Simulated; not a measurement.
## NiAs-type LuSb

Computed with an electronic-structure code (plane waves, PAW, 420 eV cutoff): PBE, scalar-relativistic, no spin polarisation, 8×8×6 k-mesh, Gaussian smearing of 0.05 eV. The datasets are the program's generated set soft_2.

```cif
data_structure
_symmetry_space_group_name_H-M 'P 1'
_symmetry_Int_Tables_number 1
_cell_length_a 4.2996
_cell_length_b 4.2996
_cell_length_c 7.2455
_cell_angle_alpha 90.000
_cell_angle_beta 90.000
_cell_angle_gamma 120.000
_cell_volume 116.00
loop_
_atom_site_label
_atom_site_type_symbol
_atom_site_fract_x
_atom_site_fract_y
_atom_site_fract_z
_atom_site_occupancy
Lu1 Lu 0.00000 0.00000 0.00000 1
Lu2 Lu 0.00000 0.00000 0.50000 1
Sb1 Sb 0.33333 0.66667 0.25000 1
Sb2 Sb 0.66667 0.33333 0.75000 1
```

This is a trial structure: such lanthanide and actinide compounds mostly take the rock-salt structure.

The cell above was scaled in volume, and shape and atoms were relaxed at each volume within its symmetry. Energies are counted from the cell above.

Cell and atoms are those of this level's equilibrium.

```json
{"V (Å³/atom)": "27.405", "ΔE (meV/atom)": "17.90", "P from the stress (GPa)": "3.79"}
{"V (Å³/atom)": "27.840", "ΔE (meV/atom)": "9.24", "P from the stress (GPa)": "2.64"}
{"V (Å³/atom)": "28.420", "ΔE (meV/atom)": "2.27", "P from the stress (GPa)": "1.26"}
{"V (Å³/atom)": "29.000", "ΔE (meV/atom)": "0.00", "P from the stress (GPa)": "0.01"}
{"V (Å³/atom)": "29.580", "ΔE (meV/atom)": "2.04", "P from the stress (GPa)": "-1.13"}
{"V (Å³/atom)": "30.160", "ΔE (meV/atom)": "8.04", "P from the stress (GPa)": "-2.19"}
{"V (Å³/atom)": "31.030", "ΔE (meV/atom)": "23.71", "P from the stress (GPa)": "-3.57"}
{"V (Å³/atom)": "31.900", "ΔE (meV/atom)": "46.43", "P from the stress (GPa)": "-4.76"}
```

Do the energies and the pressures agree? Compare −ΔE/ΔV between neighbouring points (1 meV/Å³ = 0.1602 GPa) with the mean of their pressures.

```
interval (Å³/atom)  −ΔE/ΔV (GPa)  mean P (GPa)
    27.41 to 27.84           3.2           3.2
    27.84 to 28.42           1.9           2.0
    28.42 to 29.00           0.6           0.6
    29.00 to 29.58          -0.6          -0.6
    29.58 to 30.16          -1.7          -1.7
    30.16 to 31.03          -2.9          -2.9
    31.03 to 31.90          -4.2          -4.2
```
They differ by 0.03 GPa at most.

What do the two routes give for V0, B0 and B0′?

A third-order Birch–Murnaghan fit of the energies: V0 = 29.01 Å³/atom, B0 = 60 GPa, B0′ = 3.6. A polynomial of P in ln V, with B = −dP/d ln V at P = 0: V0 = 29.00 Å³/atom, B0 = 60 GPa, B0′ = 3.8.

B0·V0 = 59.6 GPa × 29.01 Å³ = 10.79 eV/atom sets the scale: near the minimum ΔE ≈ ½ B0 V0 x², with x = V/V0 − 1, and a pressure of 0.6 GPa squeezes the volume by about 1 %. At the ends of the curve: x = −5.5 % predicts 16.4 meV/atom and the run gives 17.9; x = +10.0 % predicts 53.7 meV/atom and the run gives 46.4. The lopsidedness is anharmonic: atoms resist being pushed together more than being pulled apart.

Scalar-relativistic only: spin–orbit splittings of the heavy atoms' levels are missing. The run is a metal.

Wall times with 4 atoms in the input, where recorded: PBE fixed-volume relaxation (7 runs), 19 to 36 s each; PBE single point, 50 s. They ran on 2 threads of Arm Neoverse V2. Launch command: `dft run input.yaml --threads 2 --pin off --max-ram 2662MiB --backend cpu --events-out ev --progress --plain --runs-dir out`. This isn't a like-for-like benchmark. The hosts were shared, so the times are rough. The program was a development build.
